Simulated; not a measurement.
Computed with DFT PBE, scalar-relativistic, plane waves, PAW. Settings: cutoff 420 eV, Γ-centred meshes spaced at most about 0.3 Å⁻¹, and about 0.25 Å⁻¹ or finer for metals (2π included), Gaussian smearing. No spin polarisation.

All energies are static (0 K, no zero-point motion).

Compare these two cells of Sn₂Ge₃, each relaxed at this level.

A.

```yaml
crystal:
  lattice:
    - [4.02963, 0.00000, 0.00000]
    - [-2.01481, 3.48976, 0.00000]
    - [0.00000, 0.00000, 8.60008]
  atoms:
    - { symbol: Sn, position: [0.33333, 0.66667, 0.20789] }
    - { symbol: Sn, position: [0.33333, 0.66667, 0.60539] }
    - { symbol: Ge, position: [0.00000, 0.00000, 0.97804] }
    - { symbol: Ge, position: [0.66667, 0.33333, 0.41021] }
    - { symbol: Ge, position: [0.66667, 0.33333, 0.84570] }
```

B.

```yaml
crystal:
  lattice:
    - [1.65083, 0.95311, 12.29345]
    - [-1.65083, 0.95311, 12.29345]
    - [0.00000, -1.90622, 12.29345]
  atoms:
    - { symbol: Sn, position: [0.29322, 0.29322, 0.29322] }
    - { symbol: Sn, position: [0.70678, 0.70678, 0.70678] }
    - { symbol: Ge, position: [0.89167, 0.89167, 0.89167] }
    - { symbol: Ge, position: [0.50000, 0.50000, 0.50000] }
    - { symbol: Ge, position: [0.10833, 0.10833, 0.10833] }
```

Problem. Which form is favoured at zero pressure, and by what margin per atom?

Solution. A is lower, by 76 meV/atom. A has space group P3m1 (No. 156), 24.2 Å³/atom and no gap on its mesh; B has Sn and Ge ordered on fcc sites, space group R-3m (No. 166), 23.2 Å³/atom and no gap. Counting Ge atoms around Sn (those within 1.25 times the shortest such distance or 1.15 times the sum of covalent radii; the shortest distance is added where it is long for a bond), A has Sn 6 and B has Sn 3 from 3.2 Å. The lower one is the more open, so pressure narrows the difference. Even the lower one lies +0.18 eV/atom against the reference forms of the elements (uncorrected), so neither is stable at this level. Both come from invented guesses. The lowest form computed isn't among them: it has the tetradymite type, space group R-3m (No. 166), 23.7 Å³/atom and lies 17 meV/atom below the best shown.

Cells relaxed within their symmetry can be saddle points. Some candidate types were left out of the draw beforehand, so a known form may be missing.
